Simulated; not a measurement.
# What a trial cell of Sr2W relaxes into

The calculation used an electronic-structure code, DFT PBE, scalar-relativistic, plane waves, PAW. Cutoff 420 eV, Γ-centred k mesh, Gaussian smearing, no spin polarisation in the final step.

Sr2W was placed on the sites of a reported ThCu2 cell (P6/mmm, No. 191), with W in place of Th, Sr in place of Cu, at a guessed volume.

```yaml
crystal:
  lattice:
    - [4.86652, 0.00000, 0.00000]
    - [-2.43326, 4.21453, 0.00000]
    - [0.00000, 0.00000, 3.84199]
  atoms:
    - { symbol: Sr, position: [0.33333, 0.66667, 0.50000] }
    - { symbol: Sr, position: [0.66667, 0.33333, 0.50000] }
    - { symbol: W, position: [0.00000, 0.00000, 0.00000] }
```

Cell and atoms relax at zero pressure; the relaxation can't lower the symmetry of the start. After a coarse first stage the cell is made exact in the group found at 0.06 Å.

The zero of energy is the elements' standard structures at the same level; no fitted shifts are applied.

Question: Which crystal results?

Answer: It keeps P6/mmm (No. 191), but not the shape of the type it started on. Conventional cell: a = 5.668 Å, c = 2.972 Å. Around Sr lie 2 Sr at 2.97 Å, 3 Sr at 3.27 Å and 6 W at 3.59 Å; around W lie 2 W at 2.97 Å and 12 Sr at 3.59 Å.

Space group P6/mmm (No. 191). a = 5.668 Å, b = 5.668 Å, c = 2.972 Å, α = 90.00°, β = 90.00°, γ = 120.00°
```json
{"atom": "Sr", "site": "2d", "symmetry": "-6m2", "x": "0.3333", "y": "0.6667", "z": "0.5000"}
{"atom": "W", "site": "1a", "symmetry": "6/mmm", "x": "0.0000", "y": "0.0000", "z": "0.0000"}
```

Question: What are its volume, energy, density and gap?

Answer: The volume per atom is 27.56 Å³ and the density is 7.21 g/cm³. The energy over the elements is 1.32 eV/atom and the gap on the 12×12×16 mesh is 0 eV (a metal).

The final run used a 12×12×16 mesh on its 3-atom cell and 0.10 eV smearing. For metals, differences of a few meV/atom aren't resolved. Spin–orbit coupling is left out. Symmetry constrained the relaxation, so the result can be a saddle point. The steps took roughly 90 core-seconds in all.

Cost: 4 runs of about 1.4 core-minutes in all, on Arm Neoverse V2 (shared hosts).